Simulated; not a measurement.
**How the conductance of Ti/MgO/Al changes with thickness**

Aim: the conductance of Ti/MgO/Al junctions as the barrier thickens. The lower electrode is Ti hcp(0001), the upper one Al fcc(111); the barrier is MgO rock salt(111) (O and Mg faces). In the first transport cell, after relaxation, the nearest pair of electrode and barrier is Ti–O at 1.83 Å, along the normal, at the lower face and Al–Mg at 2.95 Å, at a slant, at the upper one. All share a net of side 2.93 Å, which strains the lower electrode by +0.0 %, the upper one by +2.6 % and the barrier by -2.5 %, against typed lattice constants near PBE's. The first steps treat the bulk electrodes alone.

Calculated with an electronic-structure code; PBE DFT, plane waves, PAW files, in the first sound run; inputs show where later runs differ.

Most raw output is cut from this account.

## Step 1: The structure

The structure is hexagonal, space group P6_3/mmc (No. 194). Conventional cell: a = 2.930 Å, b = 2.930 Å, c = 4.650 Å, α = 90.00°, β = 90.00°, γ = 120.00°. Ti has 12 Ti at 2.88 to 2.93 Å nearest.

As a file:

```cif
data_structure
_symmetry_space_group_name_H-M 'P 1'
_symmetry_Int_Tables_number 1
_cell_length_a 2.9300
_cell_length_b 2.9300
_cell_length_c 4.6500
_cell_angle_alpha 90.000
_cell_angle_beta 90.000
_cell_angle_gamma 120.000
_cell_volume 34.57
loop_
_atom_site_label
_atom_site_type_symbol
_atom_site_fract_x
_atom_site_fract_y
_atom_site_fract_z
_atom_site_occupancy
Ti1 Ti 0.00000 0.00000 0.00000 1
Ti2 Ti 0.33333 0.66667 0.50000 1
```

## Step 2: Layer spacing of the electrode, 2 atoms, electrode Ti hcp(0001)

The electrode is held to the junction's net and relaxed along the normal; its spacing is used for the ideal lead layers.

input.yaml

```yaml
crystal:
  lattice:
    - [2.93, 0.0, 0.0]
    - [-1.465, 2.5374544331, 0.0]
    - [0.0, 0.0, 4.65]
  atoms:
    - { symbol: Ti, position: [0.0, 0.0, 0.0] }
    - { symbol: Ti, position: [0.3333333333, 0.6666666667, 0.5] }
kpoints:
  mp_grid: { grid: [18, 18, 7] }
scf:
  occupations: { method: fermi_dirac, width: 0.1 }
  max_iter: 150
hamiltonian:
  xc: pbe
relax:
  f_tol: 0.01
  max_steps: 40
  cell: { fix: [a, b, angles] }
```

Launch:

```console
$ dft run input.yaml --threads 4 --pin off --max-ram 12288MiB --backend cpu --events-out ev --progress --plain --runs-dir out
```

Elapsed: 3.3 s, on 4 threads of Intel Xeon Platinum 8488C (Sapphire Rapids), shared host; peak memory 0.45 GiB; 12 s of CPU time.

The steps of the relaxation:

| step | energy less that of the first step (eV) | largest force component (eV/Å) | pressure (GPa) | volume (Å³) |
| --- | --- | --- | --- | --- |
| 1 | 0.0000 | 0.0000 | 0.84 | 34.57 |
| 2 | -0.0002 | 0.0000 | 0.27 | 34.75 |
| 3 | -0.0003 | 0.0000 | 0.43 | 34.70 |
| 4* | -0.0003 | 0.0000 | 0.43 | 34.70 |

Relaxation steps marked * repeat the geometry before them on a plane-wave basis chosen anew for their cell, so energy and pressure can jump there.

The run keeps the 24 symmetry operations that it works with, so distortions that break them were not tested.

```csv
"conventional cell, symmetrised",before,after,change
a (Å),2.930,2.930,+0.0 %
b (Å),2.930,2.930,+0.0 %
c (Å),4.650,4.667,+0.4 %
volume (Å³/atom),17.29,17.35,+0.4 %
```

The relaxed structure:

```xyz
2
Lattice="2.9300 0.0000 0.0000 -1.4650 2.5375 0.0000 0.0000 0.0000 4.6669" Properties=species:S:1:pos:R:3 pbc="T T T"
Ti    0.0000    0.0000    0.0000
Ti    0.0000    1.6916    2.3334
```

Numbers from this step:

```
free energy  : -4999.3692 eV
Fermi energy : 13.38 eV
pressure     : 0.4257 GPa
```

The cell grew by 0.4 % in volume.

## Step 3: The strained electrode, 3 atoms, electrode Al fcc(111)

System of this step: Al. Symmetry: R-3m, No. 166, trigonal system. The conventional cell has a = 2.930 Å, b = 2.930 Å, c = 6.872 Å, α = 90.00°, β = 90.00°, γ = 120.00°. Nearest to Al lie 12 Al at 2.85 to 2.93 Å.

input.yaml, the sections that differ from step 2:

```yaml
crystal:
  lattice:
    - [2.93, 0.0, 0.0]
    - [-1.465, 2.5374544331, 0.0]
    - [0.0, 0.0, 6.8718214839]
  atoms:
    - { symbol: Al, position: [0.0, 0.0, 0.0] }
    - { symbol: Al, position: [0.3333333333, 0.6666666667, 0.3333333333] }
    - { symbol: Al, position: [0.6666666667, 0.3333333333, 0.6666666667] }
kpoints:
  mp_grid: { grid: [18, 18, 5] }
# scf, hamiltonian, relax: as in step 2
```

It took 2.2 s on 4 threads; peak memory 0.46 GiB; 8 s of CPU time.

Step by step:

```
step  energy less that of the first step (eV)  largest force component (eV/Å)  pressure (GPa)  volume (Å³)
   1                                   0.0000                          0.0000           -2.17        51.09
   2                                  -0.0003                          0.0000           -1.94        50.94
  3*                                  -0.0002                          0.0000           -1.94        50.94
```

Relaxation steps marked * repeat the geometry before them on a plane-wave basis chosen anew for their cell, so energy and pressure can jump there.

Forces are held to the 36 operations that the run works with; a distortion that breaks them can't arise in this run.

```
conventional cell, symmetrised  before  after  change
                         a (Å)   2.930  2.930  +0.0 %
                         b (Å)   2.930  2.930  +0.0 %
                         c (Å)   6.872  6.851  -0.3 %
              volume (Å³/atom)   17.03  16.98  -0.3 %
```

Final coordinates:

```xyz
3
Lattice="2.9300 0.0000 0.0000 -1.4650 2.5375 0.0000 0.0000 0.0000 6.8515" Properties=species:S:1:pos:R:3 pbc="T T T"
Al    0.0000    0.0000    0.0000
Al    0.0000    1.6916    2.2838
Al    1.4650    0.8458    4.5677
```

Numbers from this step:

| Item | Value |
| --- | --- |
| free energy | -1612.5065 eV |
| Fermi energy | 7.637 eV |
| pressure | -1.944 GPa |

## Step 4: Relaxation

System of this step: Ti/MgO/Al. The cell holds 14 atoms: 4 Ti, 3 O, 3 Mg and 4 Al. Cell: a = 2.930 Å, b = 2.930 Å, c = 40.464 Å, α = 90.0°, β = 90.0°, γ = 120.0°. Vacuum lies along c.

The starting distances are typed guesses, too rough for a quantity that is exponential in distance. A short slab in vacuum serves: only the barrier and the layers next to it are taken over, and later cells can add or drop layers in the barrier's middle. The dipole correction removes the field that unlike faces would set up across the vacuum.

input.yaml

```yaml
crystal:
  lattice:
    - [2.93, 0.0, 0.0]
    - [-1.465, 2.5374544331, 0.0]
    - [0.0, 0.0, 40.4643608522]
  atoms:
    - { symbol: Ti, position: [0.33333333, 0.66666667, 0.1977048403] }
    - { symbol: Ti, position: [0.0, 0.0, 0.2551628095] }
    - { symbol: Ti, position: [0.33333333, 0.66666667, 0.3126207787] }
    - { symbol: Ti, position: [0.0, 0.0, 0.3700787479] }
    - { symbol: O, position: [0.0, 0.0, 0.4271660206] }
    - { symbol: Mg, position: [0.33333333, 0.66666667, 0.4580168873] }
    - { symbol: O, position: [0.66666667, 0.33333333, 0.488867754] }
    - { symbol: Mg, position: [0.0, 0.0, 0.5197186207] }
    - { symbol: O, position: [0.33333333, 0.66666667, 0.5505694875] }
    - { symbol: Mg, position: [0.66666667, 0.33333333, 0.5814203542] }
    - { symbol: Al, position: [0.0, 0.0, 0.6324711136] }
    - { symbol: Al, position: [0.33333333, 0.66666667, 0.689079129] }
    - { symbol: Al, position: [0.66666667, 0.33333333, 0.7456871443] }
    - { symbol: Al, position: [0.0, 0.0, 0.8022951597] }
kpoints:
  mp_grid: { grid: [12, 12, 1] }
scf:
  occupations: { method: fermi_dirac, width: 0.1 }
  max_iter: 150
hamiltonian:
  xc: pbe
efield:
  axis: 3
  dipole_correction: true
relax:
  f_tol: 0.04
  max_steps: 60
output:
  forces: true
```

Wall time 39 s (4 threads); peak memory 1 GiB.

This run has no spin polarisation, although Ti can carry a moment.

The steps of the relaxation:

```
step  energy less that of the first step (eV)  largest force component (eV/Å)
   1                                   0.0000                          3.7028
   2                                  -1.2284                          2.7825
   3                                  -1.5345                          3.0375
   4                                  -1.8132                          0.4268
   5                                  -1.8416                          0.1161
   6                                  -1.8461                          0.0630
   7                                  -1.8467                          0.0422
   8                                  -1.8467                          0.0130
```

Forces are held to the 6 operations that the run works with; a distortion that breaks them can't arise in this run.

The atoms that moved most (Å):

```
atom     dx     dy      dz  length
 Ti1  0.000  0.000   0.402   0.402
 Ti4  0.000  0.000   0.342   0.342
 Ti3  0.000  0.000   0.324   0.324
 Mg8  0.000  0.000  -0.294   0.294
Mg10  0.000  0.000  -0.289   0.289
 Mg6  0.000  0.000  -0.279   0.279
 Ti2  0.000  0.000   0.259   0.259
  O9  0.000  0.000  -0.253   0.253
```

This step gave:

- free energy: -19628.6112 eV
- Fermi energy: 5.494 eV

The largest force component on a free atom ends at 0.013 eV/Å. At one or more of this run's solves the program warned of density in the dipole ramp over its bound, where dipole, forces and levels can be off.

## Step 5: Transmission over a wide range of energy

This step: PBE DFT, plane waves, PAW files; ballistic transmission by layer matching between semi-infinite leads.

System of this step: Ti/MgO/Al. The cell holds 25 atoms: 11 Ti, 3 O, 3 Mg and 8 Al. Its edges and angles: a = 2.930 Å, b = 2.930 Å, c = 63.651 Å, α = 90.0°, β = 90.0°, γ = 120.0°. Regions: left electrode, 11 atoms (11 Ti); barrier, 6 atoms (3 O and 3 Mg); right electrode, 8 atoms (8 Al). Vacuum lies along c.

The relaxed core is set between ideal electrode layers (this cell holds 6 atomic planes between the electrodes; where that differs from the relaxed slab, whole periods were copied in or cut out without a new relaxation), which the solver continues as semi-infinite leads. A wide energy window on a coarse mesh (18×18) shows where the Fermi level lies against the barrier's bands; the projected density of states shows how far the metals' states reach in.

input.yaml

```yaml
crystal:
  lattice:
    - [2.93, 0.0, 0.0]
    - [-1.465, 2.5374544331, 0.0]
    - [0.0, 0.0, 63.6505917987]
  atoms:
    - { symbol: Ti, position: [0.0, 0.0, 0.1099754111] }
    - { symbol: Ti, position: [0.33333333, 0.66666667, 0.1466356917] }
    - { symbol: Ti, position: [0.0, 0.0, 0.1832959723] }
    - { symbol: Ti, position: [0.33333333, 0.66666667, 0.2199562529] }
    - { symbol: Ti, position: [0.0, 0.0, 0.2566165335] }
    - { symbol: Ti, position: [0.33333333, 0.66666667, 0.293276814] }
    - { symbol: Ti, position: [0.0, 0.0, 0.3299370946] }
    - { symbol: Ti, position: [0.33333333, 0.66666667, 0.3665973752] }
[... 13 atom lines left out ...]
    - { symbol: Al, position: [0.33333333, 0.66666667, 0.7823822873] }
    - { symbol: Al, position: [0.66666667, 0.33333333, 0.8182630545] }
    - { symbol: Al, position: [0.0, 0.0, 0.8541438217] }
    - { symbol: Al, position: [0.33333333, 0.66666667, 0.8900245889] }
kpoints:
  mp_grid: { grid: [12, 12, 1] }
scf:
  occupations: { method: fermi_dirac, width: 0.1 }
  max_iter: 150
hamiltonian:
  xc: pbe
output:
  transmission:
    kmesh: [18, 18]
    e_range: [-2, 3]
    de: 0.1
    leads: [[4, 6], [21, 22]]
  dos: { projected: true, e_range: [-6, 5], de: 0.05 }
  write_potential: true
  write_density: true
  volumetric_format: npy
  elf: true
```

The job ended after 72 s (4 threads; peak memory 2.3 GiB).

Numbers from this step:

| Property | Result |
| --- | --- |
| free energy | -39276.4267 eV |
| Fermi energy | 8.193 eV |
| level to which the leads are filled | 0 eV from the Fermi level |
| transmission at the Fermi level (a spin, zone mean) | 0.001053 |
| channels of the lower lead | 0.5926 |
| channels of the upper lead | 1.318 |
| potential step in the lower lead | 14.2 meV |
| potential step in the upper lead | 8.3 meV |

One spin. Transmission, zone mean against energy, zero at the Fermi level:

| energy (eV) | transmission, zone mean |
| --- | --- |
| -2.00 | 4.1e-4 |
| -1.80 | 1.1e-4 |
| -1.50 | 1.9e-4 |
| -1.30 | 3.1e-4 |
| -1.00 | 3.2e-4 |
| -0.80 | 5.6e-4 |
| -0.60 | 5.3e-4 |
| -0.30 | 6.1e-4 |
| -0.10 | 0.00102 |
| 0.00 | 0.00105 |
| 0.10 | 0.00121 |
| 0.30 | 0.00177 |
| 0.40 | 0.00112 |
| 0.50 | 0.00191 |
| 0.60 | 0.00166 |
| 0.90 | 9.8e-4 |
| 1.10 | 9.4e-4 |
| 1.20 | 0.00169 |
| 1.30 | 0.00110 |
| 1.60 | 2.1e-4 |
| 1.80 | 2.9e-4 |
| 2.00 | 0.00210 |
| 2.30 | 3.3e-4 |
| 2.50 | 4.2e-4 |
| 2.70 | 0.00136 |
| 2.80 | 8.6e-4 |
| 3.00 | 0.00291 |

One spin. The open channels, zone mean by energy, zero at the Fermi level:

| energy (eV) | lower lead | upper lead |
| --- | --- | --- |
| -2.00 | 0.741 | 1.10 |
| -1.80 | 0.657 | 1.10 |
| -1.70 | 0.694 | 1.10 |
| -1.50 | 0.571 | 1.08 |
| -1.30 | 0.694 | 1.17 |
| -1.10 | 0.855 | 1.23 |
| -1.00 | 1.10 | 1.21 |
| -0.80 | 1.47 | 1.24 |
| -0.60 | 1.36 | 1.34 |
| -0.40 | 0.593 | 1.30 |
| -0.30 | 0.481 | 1.26 |
| -0.10 | 0.586 | 1.35 |
| 0.00 | 0.593 | 1.32 |
| 0.10 | 0.833 | 1.39 |
| 0.20 | 0.870 | 1.35 |
| 0.40 | 1.30 | 1.47 |
| 0.60 | 1.35 | 1.47 |
| 0.80 | 1.26 | 1.54 |
| 0.90 | 1.19 | 1.52 |
| 1.10 | 1.06 | 1.56 |
| 1.30 | 1.14 | 1.61 |
| 1.40 | 1.06 | 1.61 |
| 1.60 | 1.11 | 1.61 |
| 1.80 | 1.10 | 1.71 |
| 2.00 | 1.10 | 1.78 |
| 2.10 | 1.15 | 1.74 |
| 2.30 | 1.06 | 1.78 |
| 2.50 | 1.15 | 1.80 |
| 2.70 | 1.30 | 1.85 |
| 2.80 | 1.21 | 1.87 |
| 3.00 | 1.73 | 1.97 |

Transmission over k1 and k2. At 0.0000 eV from the Fermi level.

Ten even steps from '_' (0.00 × 1e-2) to '@' (1.60 × 1e-2):
```
____________________________________
____________________________________
____________________________________
____________________________________
____________________________________
______________::::__________________
____________::##%%##::______________
____________::%%@@@@%%::____________
______________##@@**@@##____________
______________::%%@@@@%%::__________
________________::##%%##::__________
____________________::::____________
____________________________________
____________________________________
____________________________________
____________________________________
____________________________________
____________________________________
```
Columns: k1 (b1) from -0.5 to 0.444; rows upwards: k2 (b2) from -0.5 to 0.444.

Open channels of the lower lead over k1 and k2. At 0.0000 eV from the Fermi level.

Ten even steps from '0' (0.00) to '9' (2.00):
```
000000000000999990
000000000000999999
000000000000099999
900000000000099999
900000090000009999
000000555500000099
000009599959000000
000000599995000000
000000599999500000
000000059999500000
000000095999590000
099000000555500000
999990000009000000
999999000000000000
099999000000000000
099999900000000000
009999900000000000
000099000000099000
```
Columns: k1 (b1) from -0.5 to 0.444; rows upwards: k2 (b2) from -0.5 to 0.444.

Open channels of the upper lead over k1 and k2. At 0.0000 eV from the Fermi level.

Ten even steps from '0' (0.00) to '9' (2.00):
```
995955595999995999
959955559959955559
599555555599595059
955555555555595555
955555555555559959
555555555555555599
995555555555555999
959555555555555959
999555555555555599
995955555555555595
999955555555555559
599555555555555555
995995555555555555
955559555555555555
595059599555555599
995555995995555995
999959999959555959
999599599999599599
```
Columns: k1 (b1) from -0.5 to 0.444; rows upwards: k2 (b2) from -0.5 to 0.444.

Projected DOS an atom over height of the atomic layer and energy from the Fermi level. Layers: Ti Ti Ti Ti Ti Ti Ti Ti Ti Ti Ti O Mg O Mg O Mg Al Al Al Al Al Al Al Al; projections on atoms miss part of the total, and the computed bands can run out at the top of the range; a column is the mean of 2 neighbouring layers, the last of those left over.

Ten even steps from '_' (0.00 states/eV) to '@' (2.38 states/eV), each cell a mean:
```
@@@@@@@@@@++____........::
%%##%%%%@@==______........
@@########--____........::
**--------..____..........
++========..____........::
########%%::____..........
**++++++==::____..........
--========..____....::..::
==++++++++::______..__....
========++::____........::
--==----==..______........
::------::..____..........
..........______..........
..............__..........
..........--::____........
__________====--__........
__________==**--__........
__________--==--__........
__________--::--__........
__________--..::__........
__________::__::__........
__________--__--__........
```
Columns: height of the atomic layer (Å) from 8.17 to 56.6 (not evenly spaced); rows upwards: energy from the Fermi level (eV) from -6 to 1.05.

Valence density in the ca plane at fractional y = 1.000, with atoms of Ti and O and Mg and Al within 0.2 Å of it. It is the smooth field of the valence electrons, not physical close to the nuclei.

Values in e/Å³, 5 rows by 16 columns, each cell a mean:
```
 0  0  5  1  0  0  1  5  2  3  0  0  6  1  0  0
 0  0  0  0  0  0  0  0  0  0  0  0  0  0  0  0
 1  0  0  0  0  0  0  0  0  0  0  1  0  0  0  0
 0  0  1  0  0  0  0  1  0  1  0  0  0  0  0  0
 0  1  7  2  0  0  2  7  2  4  0  0 12  2  0  0
```
Columns run along c (16.0 Å, from fractional 0.37 to 0.62 of the cell), rows up along a (2.9 Å). Atoms in or near the plane, at fractional coordinates: Ti at (0.40, 0.00), Ti at (0.48, 0.00), O at (0.51, 0.00), Mg at (0.56, 0.00).

ELF in the ca plane at fractional y = 1.000, with atoms of Ti and O and Mg and Al within 0.2 Å of it. It is the smooth field of the valence electrons, not physical close to the nuclei.

Ten even steps from '0' (0.03) to '9' (0.81), each cell a mean:
```
77742654632677773265463887982000024430000158
22331266412432343136631799950023202201331015
11123112123111113322200355300157730026762001
32125422354113212554210000000169861148972000
22124311243112113432210122100168851037872000
11232134213211123114411588720135410003542003
45541466622555563156652899971011014420111137
88842731642789983273163865983000033340000259
```
Columns run along c (16.0 Å, from fractional 0.37 to 0.62 of the cell), rows up along a (2.9 Å). Atoms in or near the plane, at fractional coordinates: Ti at (0.40, 0.00), Ti at (0.48, 0.00), O at (0.51, 0.00), Mg at (0.56, 0.00).

Electrostatic potential energy in the ca plane at fractional y = 1.000, with atoms of Ti and O and Mg and Al within 0.2 Å of it. With pseudopotentials it is smooth inside the atoms' cores, unlike the true potential.

Ten even steps from '0' (-32 eV) to '9' (10 eV), each cell a mean:
```
72017999986000589999999757757999999999999965
87578999998535799988999865568999899999899986
99998889999888999987899987789987789998778998
99998778999999999877789999999986678987668999
99998788999989999887889998899987678987678999
99888889998767899988899976678998889998889987
84138999997202689999999756657999999999999975
60006999985000489999999758856999999999999965
```
Columns run along c (16.0 Å, from fractional 0.49 to 0.75 of the cell; values clipped at the 3rd and 97th percentile), rows up along a (2.9 Å). Atoms in or near the plane, at fractional coordinates: O at (0.51, 0.00), Mg at (0.56, 0.00), Al at (0.64, 0.00).

At the Fermi level the transmission is 0.0011, as a zone mean for one spin on this coarse mesh. At the Fermi level the layers of this cell's barrier hold from 0.0016 to 0.057 states an eV and atom. In the worse lead the potential repeats within 14 meV, which the program lets pass.

[end of part 1 of 3]

[Logs are printed without paths, hosts, clocks, repeated set-up lines and the standing remarks that a program may print on its own settings, such as how far it seeks lower states.]

[Hosts, paths, dates, database ids (printed as entryN), source tags and the programs' standing remarks are cut or masked in the printed files.]
